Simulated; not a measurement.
## PbO-type BiP

The computed numbers are results of PBE, scalar-relativistic (no spin polarisation) in a plane-wave PAW code at 420 eV, 8×8×8 k-mesh, Gaussian smearing of 0.05 eV; PAW files: the program's generated set soft_2.

```
Bi P
1.0
     4.92878    0.00000    0.00000
     0.00000    4.92878    0.00000
     0.00000    0.00000    4.40672
Bi P
2 2
Cartesian
  2.4644 0.0000 1.3381
  0.0000 2.4644 3.0686
  0.0000 0.0000 0.0000
  2.4644 2.4644 0.0000
```

The structure was built from a prototype; whether the compound forms in it isn't claimed.

The geometry was relaxed with PBE and stays fixed; the gap of the first row includes a band path, the others are on their meshes. A negative pressure means that the level wants a smaller cell.

```json
{"level": "PBE", "k-mesh": "8×8×8", "gap (eV)": "metal", "P (GPa)": "0.0", "rough cost (core-min)": "–"}
```

Question: Give the gap and the pressure for r²SCAN (8×8×8, 500 eV).

Answer: Gap zero (metallic), pressure -0.9 GPa; cost of the order of 28 core-seconds.

Question: Give the gap and the pressure for PBE with spin–orbit coupling (8×8×8).

Answer: Gap zero (metallic), pressure 0.7 GPa; cost of the order of 80 core-seconds.

Question: What do the gap and the pressure become under LDA (8×8×8)?

Answer: Gap zero (metallic), pressure -3.8 GPa; cost of the order of 11 core-seconds.

Question: And under PBEsol (8×8×8): gap, pressure?

Answer: Gap zero (metallic), pressure -2.7 GPa; cost about 11 core-seconds.

**Why the levels differ.**

The pressures rise from LDA over PBEsol to PBE. The gradient terms favour an uneven density and so weaken the binding; PBEsol's are smaller than PBE's, and LDA has none.

Pressures are a third of the stress tensor's trace; costs are rough, on shared cores (Arm Neoverse V2).
